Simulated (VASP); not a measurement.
# SiH14C20 in VASP: a series of runs

The runs below take SiH14C20 through single point, with PBE+D3(BJ).

Everything below comes from runs of VASP 6.6.1. Logs are shortened: lines on timing, memory, paths and dates and some standing lists are left out, and cuts for length are marked.

**1. The slab as given**

The cell holds a slab with vacuum, 35 atoms: a = 5.049 Å, b = 5.049 Å, c = 20.136 Å, α = 90.00°, β = 90.00°, γ = 90.00°.

The cell was built by a generator and needn't be a form met in nature.

**2. Single point, PBE+D3(BJ)**

Input file INCAR:

```
SYSTEM = SiH14C20
  ALGO = Fast
  EDIFF = 1E-7
  ENCUT = 520
  GGA = PE
  ISIF = 2
  ISMEAR = -1
  IVDW = 12
  LASPH = .TRUE.
  LCHARG = .FALSE.
  LREAL = Auto
  LWAVE = .FALSE.
  NBANDS = 72
  NELM = 100
  PREC = Accurate
  SIGMA = 0.02
```

Input file KPOINTS:

```
k-points
0
G
  2 2 1
  0 0 0
```

Input file POSCAR:

```
SiH14C20
1.0
    5.0487420000      0.0000000000      0.0000000000
    0.0000000000      5.0487420000      0.0000000000
    0.0000000000      0.0000000000     20.1355610000
H C Si
14 20 1
Direct
    0.4277897346      0.0000000000      0.0496633791
    0.0722160095      0.0000000000      0.0496633791
    0.9277954786      0.0000000000      0.0496633791
    0.5722217535      0.0000000000      0.0496633791
    0.4277897346      0.5000057440      0.0496633791
    0.0722160095      0.5000057440      0.0496633791
    0.9277954786      0.5000057440      0.0496633791
    0.5722217535      0.5000057440      0.0496633791
    0.7652995538      0.0189552170      0.3052559598
    0.2438825355      0.5012733865      0.3026734641
    0.7532173361      0.4757620809      0.3088813865
    0.3743110660      0.3660317758      0.3637246561
    0.2437240802     -0.0757218333      0.3885464130
    0.6850617441      0.0228373722      0.3687456237
    0.2500028720      0.0000000000      0.0811847259
    0.7500086160      0.0000000000      0.0811847259
    0.2500028720      0.5000057440      0.0811847259
    0.7500086160      0.5000057440      0.0811847259
    0.2500028720      0.2500028720      0.1255092917
    0.7500086160      0.2500028720      0.1255092917
    0.2500028720      0.7500086160      0.1255092917
    0.7500086160      0.7500086160      0.1255092917
    0.0001584553      0.2465564689      0.1709711490
    0.5021646977      0.2472893247      0.1703255251
   -0.0003763314      0.7507018580      0.1713287253
    0.5010753174      0.7513158723      0.1711151728
    0.0002574899      0.0090319529      0.2183351137
    0.5041651960      0.0126764251      0.2164032082
   -0.0018816569      0.4946380702      0.2152361188
    0.5018081732      0.4959651335      0.2153404119
    0.2642836572      0.1089974493      0.2639409947
    0.7519496936      0.0941620705      0.2553094994
    0.2497057683      0.4163215312      0.2525929126
    0.7500878437      0.4084185724      0.2562580700
    0.4142814190      0.0855262558      0.3419671297
```

Potentials or basis: VASP PAW PBE potentials, release 64 (H, C, Si).

The run is started by

```bash
$ cat potpaw_PBE.64/H/POTCAR potpaw_PBE.64/C/POTCAR potpaw_PBE.64/Si/POTCAR > POTCAR
$ mpirun -np 1 vasp_std > vasp.out
```

OUTCAR:

```text
SYSTEM = SiH14C20
   EDIFF = 1E-7
   ENCUT = 520
   GGA = PE
   ISIF = 2
   ISMEAR = -1
   IVDW = 12
   LASPH = .TRUE.
   LREAL = Auto
   NELM = 100
   PREC = Accurate
 IVDW          = 12

 ion  position               nearest neighbor table
   1  0.428  0.000  0.050-   4 0.73  15 1.10
   2  0.072  0.000  0.050-   3 0.73  15 1.10
   3  0.928  0.000  0.050-   2 0.73  16 1.10
   4  0.572  0.000  0.050-   1 0.73  16 1.10
   5  0.428  0.500  0.050-   8 0.73  17 1.10
   6  0.072  0.500  0.050-   7 0.73  17 1.10
   7  0.928  0.500  0.050-   6 0.73  18 1.10
   8  0.572  0.500  0.050-   5 0.73  18 1.10
   9  0.765  0.019  0.305-  32 1.08  35 1.95
  10  0.244  0.501  0.303-  33 1.10
  11  0.753  0.476  0.309-  34 1.11
  12  0.374  0.366  0.364-  35 1.50
  13  0.244  0.924  0.389-  35 1.51
  14  0.685  0.023  0.369-  35 1.50
  15  0.250  0.000  0.081-   2 1.10   1 1.10  21 1.55  19 1.55
  16  0.750  0.000  0.081-   4 1.10   3 1.10  22 1.55  20 1.55
  17  0.250  0.500  0.081-   6 1.10   5 1.10  19 1.55  21 1.55
  18  0.750  0.500  0.081-   8 1.10   7 1.10  20 1.55  22 1.55
  19  0.250  0.250  0.126-  17 1.55  15 1.55  23 1.56  24 1.56
  20  0.750  0.250  0.126-  24 1.54  18 1.55  16 1.55  23 1.56
  21  0.250  0.750  0.126-  15 1.55  17 1.55  25 1.56  26 1.57
  22  0.750  0.750  0.126-  16 1.55  18 1.55  26 1.56  25 1.56
  23  0.000  0.247  0.171-  27 1.53  29 1.54  19 1.56  20 1.56
  24  0.502  0.247  0.170-  28 1.50  20 1.54  30 1.55  19 1.56
  25  1.000  0.751  0.171-  22 1.56  21 1.56  29 1.57  27 1.61
  26  0.501  0.751  0.171-  22 1.56  21 1.57  30 1.57  28 1.60
  27  0.000  0.009  0.218-  32 1.52  23 1.53  25 1.61  31 1.70
  28  0.504  0.013  0.216-  24 1.50  32 1.53  26 1.60  31 1.62  35 2.59
  29  0.998  0.495  0.215-  33 1.53  23 1.54  34 1.56  25 1.57
  30  0.502  0.496  0.215-  33 1.53  24 1.55  34 1.56  26 1.57
  31  0.264  0.109  0.264-  33 1.57  28 1.62  27 1.70  35 1.75
  32  0.752  0.094  0.255-   9 1.08  27 1.52  28 1.53  34 1.59  35 2.44
  33  0.250  0.416  0.253-  10 1.10  29 1.53  30 1.53  31 1.57  35 2.59
  34  0.750  0.408  0.256-  11 1.11  29 1.56  30 1.56  32 1.59
  35  0.414  0.086  0.342-  12 1.50  14 1.50  13 1.51  31 1.75   9 1.95  32 2.44  33 2.59  28 2.59

  LATTYP: Found a simple tetragonal cell.
 ALAT       =     5.0487420000
 C/A-ratio  =     3.9882333064

  Lattice vectors:

 A1 = (   5.0487420000,   0.0000000000,   0.0000000000)
 A2 = (   0.0000000000,   5.0487420000,   0.0000000000)
 A3 = (   0.0000000000,   0.0000000000,  20.1355610000)

Analysis of symmetry for initial positions (statically):
=====================================================================
 Subroutine PRICEL returns:
 Original cell was already a primitive cell.

 Routine SETGRP: Setting up the symmetry group for a
 simple tetragonal supercell.

 Subroutine GETGRP returns: Found  1 space group operations
 (whereof  1 operations were pure point group operations)
 out of a pool of 16 trial point group operations.

The static configuration has the point symmetry C_1 .

Analysis of symmetry for dynamics (positions and initial velocities):
=====================================================================
 Subroutine PRICEL returns:
 Original cell was already a primitive cell.

 Routine SETGRP: Setting up the symmetry group for a
 simple tetragonal supercell.

 Subroutine GETGRP returns: Found  1 space group operations
 (whereof  1 operations were pure point group operations)
 out of a pool of 16 trial point group operations.

The dynamic configuration has the point symmetry C_1 .

 Subroutine INISYM returns: Found  1 space group operations
 (whereof  1 operations are pure point group operations),
 and found     1 'primitive' translations

----------------------------------------------------------------------------------------

                                     Primitive cell

  volume of cell :     513.2513

  direct lattice vectors                    reciprocal lattice vectors
     5.048742000  0.000000000  0.000000000     0.198069143  0.000000000  0.000000000
     0.000000000  5.048742000  0.000000000     0.000000000  0.198069143  0.000000000
     0.000000000  0.000000000 20.135561000     0.000000000  0.000000000  0.049663379

  length of vectors
     5.048742000  5.048742000 20.135561000     0.198069143  0.198069143  0.049663379

  position of ions in fractional coordinates (direct lattice)
     0.427789735  0.000000000  0.049663379
     0.072216010  0.000000000  0.049663379
     0.927795479  0.000000000  0.049663379
     0.572221754  0.000000000  0.049663379
     0.427789735  0.500005744  0.049663379
     0.072216010  0.500005744  0.049663379
[... 27 lines left out ...]
     0.750087844  0.408418572  0.256258070
     0.414281419  0.085526256  0.341967130

  ion indices of the primitive-cell ions
   primitive index   ion index
                 1           1
                 2           2
                 3           3
                 4           4
                 5           5
                 6           6
[... 27 lines left out ...]
                34          34
                35          35

----------------------------------------------------------------------------------------

 KPOINTS: k-points

Automatic generation of k-mesh.
 Grid dimensions read from file:
 generate k-points for:    2    2    1

 Generating k-lattice:

  Cartesian coordinates                     Fractional coordinates (reciprocal lattice)
     0.099034571  0.000000000  0.000000000     0.500000000  0.000000000  0.000000000
     0.000000000  0.099034571  0.000000000     0.000000000  0.500000000  0.000000000
     0.000000000  0.000000000  0.049663379     0.000000000  0.000000000  1.000000000

  Length of vectors
     0.099034571  0.099034571  0.049663379

  Shift w.r.t. Gamma in fractional coordinates (k-lattice)
     0.000000000  0.000000000  0.000000000

 Subroutine IBZKPT returns following result:
 ===========================================

 Found      4 irreducible k-points:

 Following reciprocal coordinates:
            Coordinates               Weight
  0.000000  0.000000  0.000000      1.000000
  0.500000  0.000000  0.000000      1.000000
  0.000000  0.500000  0.000000      1.000000
  0.500000  0.500000  0.000000      1.000000
   k-points           NKPTS =      4   k-points in BZ     NKDIM =      4   number of bands    NBANDS=     72
   number of dos      NEDOS =    301   number of ions     NIONS =     35
   total plane-waves  NPLWV = 240000
   dimension x,y,z NGX =    40 NGY =   40 NGZ =  150
   dimension x,y,z NGXF=    80 NGYF=   80 NGZF=  300
   ions per type =              14  20   1
   NGX,Y,Z   is equivalent  to a cutoff of  13.17, 13.17, 12.38 a.u.
   NGXF,Y,Z  is equivalent  to a cutoff of  26.34, 26.34, 24.77 a.u.
 SYSTEM =  SiH14C20
   PREC   = accura    normal or accurate (medium, high low for compatibility)
   ISTART =      0    job   : 0-new  1-cont  2-samecut
   ICHARG =      2    charge: 1-file 2-atom 10-const
   ISPIN  =      1    spin polarized calculation?
   LNONCOLLINEAR =      F non collinear calculations
   LSORBIT =      F    spin-orbit coupling
   LASPH  =      T    aspherical Exc in radial PAW
   ENCUT  =  520.0 eV  38.22 Ry    6.18 a.u.   9.39  9.39 37.44*2*pi/ulx,y,z
   NELM   =    100;   NELMIN=  2; NELMDL= -5     # of ELM steps
   EDIFF  = 0.1E-06   stopping-criterion for ELM
   LREAL  =      T    real-space projection
   EDIFFG = 0.1E-05   stopping-criterion for IOM
   NSW    =      0    number of steps for IOM
   IBRION =     -1    ionic relax: 0-MD 1-quasi-New 2-CG
   NFREE  =      0    steps in history (QN), initial steepest desc. (CG)
   ISIF   =      2    stress and relaxation
   ISYM   =      2    0-nonsym 1-usesym 2-fastsym
   POTIM  = 0.5000    time-step for ionic-motion
   TEBEG  =    0.0;   TEEND  =   0.0 temperature during run
   PSTRESS=    0.0 pullay stress
   NELECT =      98.0000    total number of electrons
   NUPDOWN=      -1.0000    fix difference up-down
   EMIN   =  10.00;   EMAX   =-10.00  energy-range for DOS
   EFERMI =   0.00;   METHOD = LEGACY
   ISMEAR =    -1;   SIGMA  =   0.02  broadening in eV -4-tet -1-fermi 0-gaus
   EFERMI_NEDOS =   21; number of points for ismear=-14 and -15
   IALGO  =     68    algorithm
   IMIX   =      4    mixing-type and parameters
     AMIX     =   0.40;   BMIX     =  1.00
     AMIX_MAG =   1.60;   BMIX_MAG =  1.00
  volume/ion in A,a.u.               =      14.66        98.96
  Fermi-wavevector in a.u.,A,eV,Ry     =   0.942700  1.781445 12.091269  0.888683
  Thomas-Fermi vector in A             =   2.070335
   LORBIT       =      0    0 simple, 1 ext, 2 COOP (PROOUT), +10 PAW based schemes
   GGA     = PE    functional components
   LHFCALC =     F    Hartree Fock is set to
   AEXX    =    0.0000 exact exchange contribution
   IVDW    =    12    specifies the selected vdW correction
   LEPSILON=     F    determine dielectric tensor
   LRPA    =     F    only Hartree local field effects (RPA)
 non-spin polarized calculation
 RMM-DIIS sequential band-by-band and
  energy-cutoff  :      520.00
  volume of cell :      513.25
 maximum number of plane-waves:     13815
 NGX is ok and might be reduce to    40
   NGX = 19   NGY = 19   NGZ = 75

 number of electron      98.0000005 magnetization

 Free energy of the ion-electron system (eV)
  ---------------------------------------------------
  ext. energy  EPLUGINS =         0.00000000
  ---------------------------------------------------
  free energy    TOTEN  =      -218.08984605 eV

  energy without entropy =     -218.08984605  energy(sigma->0) =     -218.08984605

 E-fermi :   0.8356     XC(G=0):  -4.8807

 val. band max:        0.2785243871   @ k =   0.0000   0.0000   0.0000
 cond. band min:       2.3960654372   @ k =   0.0000   0.0000   0.0000
 fundamental gap:      2.1175410501
 Fermi energy:         0.8356402366

 k-point     1 :       0.0000    0.0000    0.0000
  band No.  band energies     occupation
      1     -20.7642      2.00000
      2     -18.7650      2.00000
      3     -16.5655      2.00000
      4     -16.3144      2.00000
      5     -16.2521      2.00000
      6     -16.1173      2.00000
[... 245 lines left out ...]
     60       6.1055      0.00000
     61       6.2161      0.00000
 [bands above 61 left out]

------------------------ aborting loop because EDIFF is reached ----------------------------------------

 Edisp (eV)   -3.75723

 E8    (eV) :    -1.0805

  FORCE on cell =-STRESS in cart. coord.  units (eV):
  Direction    XX          YY          ZZ          XY          YZ          ZX
  --------------------------------------------------------------------------------------
  -------------------------------------------------------------------------------------
  Total      72.92290    -9.16495     2.31186     0.90390    -3.13400    -4.96294
  in kB     227.63782   -28.60951     7.21675     2.82163    -9.78318   -15.49241
  external pressure =       68.75 kB  Pullay stress =        0.00 kB

 VOLUME and BASIS-vectors are now :
 -----------------------------------------------------------------------------
  energy-cutoff  :      520.00
  volume of cell :      513.25
      direct lattice vectors                 reciprocal lattice vectors
     5.048742000  0.000000000  0.000000000     0.198069143  0.000000000  0.000000000
     0.000000000  5.048742000  0.000000000     0.000000000  0.198069143  0.000000000
     0.000000000  0.000000000 20.135561000     0.000000000  0.000000000  0.049663379

 POSITION                                       TOTAL-FORCE (eV/Angst)
 -----------------------------------------------------------------------------------
      2.15980      0.00000      1.00000        -8.941165     -0.046899      0.094138
      0.36460      0.00000      1.00000         8.944072     -0.047112      0.094217
      4.68420      0.00000      1.00000        -8.950313     -0.040060      0.091820
      2.88900      0.00000      1.00000         8.942119     -0.047631      0.083644
      2.15980      2.52440      1.00000        -8.967426      0.039644      0.098211
      0.36460      2.52440      1.00000         8.958829      0.039638      0.100484
[... 27 lines left out ...]
      3.78700      2.06200      5.15990         0.236649      1.644809      0.285484
      2.09160      0.43180      6.88570        -1.259838     -0.589171      5.853727
 -----------------------------------------------------------------------------------
    total drift:                                0.000494      0.026266      0.004536

  FREE ENERGIE OF THE ION-ELECTRON SYSTEM (eV)
  ---------------------------------------------------
  free  energy   TOTEN  =      -221.8470716954 eV

  energy  without entropy=     -221.8470716954  energy(sigma->0) =     -221.84707170
```

It took 7.3 min on 1 thread of Intel Xeon Platinum 8375C at 2.90GHz (Ice Lake), shared host; peak memory 0.55 GiB.

Results:

| Item | Value |
| --- | --- |
| Free energy | -221.8471 eV |
| Largest force | 8.968 eV/Å |
| Band gap on the k mesh | 2.12 eV, direct |
| Dispersion energy per atom | -0.107 eV |

Forces in eV/Å, atoms in the order of the input:
```
H   -8.941 -0.047  0.094
H    8.944 -0.047  0.094
H   -8.950 -0.040  0.092
H    8.942 -0.048  0.084
H   -8.967  0.040  0.098
H    8.959  0.040  0.100
H   -8.945  0.048  0.108
H    8.925  0.031  0.135
H    0.369 -0.341 -0.573
H   -0.094  0.559 -0.283
H    0.051  0.268 -0.434
H    0.458 -0.345  0.808
H   -0.066 -0.107 -0.052
H   -0.755 -0.311  0.975
C   -0.021  0.063  1.142
C    0.007  0.057  1.040
C   -0.007 -0.092  1.243
C    0.117 -0.080  1.315
C    0.075 -0.294 -0.852
C    0.153 -0.544 -1.017
C    0.028  0.190 -0.044
C    0.040  0.443 -0.193
C    0.494  0.532 -3.046
C   -0.347  0.877 -3.137
C    0.173 -0.024  1.981
C   -0.097  0.081  1.834
C    0.872  1.854 -0.332
C   -0.052  1.564 -0.615
C    0.170 -2.553 -0.546
C   -0.118 -2.238 -0.359
C   -1.287 -1.686 -5.187
C    1.011 -1.148 -1.612
C   -0.116  2.240  1.000
C    0.237  1.645  0.285
Si  -1.260 -0.589  5.854
```

Caveat: the k mesh is coarse (spacing up to 0.62 Å⁻¹), so the values aren't converged. A hybrid or GW would open this gap; PBE tends to underestimate it.

(Continued in part 2 of 2.)
